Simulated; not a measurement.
Computed with an electronic-structure code, DFT PBE, scalar-relativistic, plane waves, PAW. Settings: cutoff 420 eV, Γ-centred meshes spaced at most about 0.3 Å⁻¹, and about 0.25 Å⁻¹ or finer for metals (2π included), Gaussian smearing. No spin polarisation.

Temperature and zero-point effects are left out.

Question: Order these relaxed structures of Sn2PbO2 by energy, lowest first, with the energy over the lowest of them.
A. Space group P6/mmm (No. 191), hexagonal, a = 5.086 Å, c = 4.324 Å. Around Sn lie 2 O at 2.16 Å; Pb has 6 O at 2.94 Å; around O lie 2 Sn at 2.16 Å, 3 O at 2.94 Å and 3 Pb at 2.94 Å.
B. Space group P-3m1 (No. 164), trigonal, a = 3.729 Å, c = 8.910 Å. Around Sn lie 4 O at 2.22–2.27 Å, 9 Sn at 3.66–3.73 Å and 3 Pb at 3.67 Å; Pb is surrounded by 6 Sn at 3.67 Å and 6 Pb at 3.73 Å; O is surrounded by 4 Sn at 2.22–2.27 Å and 3 O at 2.62 Å.

Answer: B (0 meV/atom), A (224 meV/atom). Counting O atoms around Pb and Sn (those within 1.25 times the shortest such distance or 1.15 times the sum of covalent radii, 1.27 where that leaves under three; the shortest distance is added where it exceeds 1.18 times the sum of covalent radii): B has Sn 4, Pb 6 from 4.3 Å; A has Sn 2, Pb 6 from 2.9 Å. Both come from invented guesses. The lowest form computed isn't among them: it has space group P3m1 (No. 156), 23.0 Å³/atom and lies 33 meV/atom below the best shown.

Weakly bound directions are ill-defined at this level, which has no dispersion term (P-3m1), and this can change margins and order among such cells. Spin–orbit coupling, which can matter for Pb, is left out. Cells relaxed within their symmetry can be saddle points. Some candidate types were left out of the draw beforehand, so a known form may be missing.
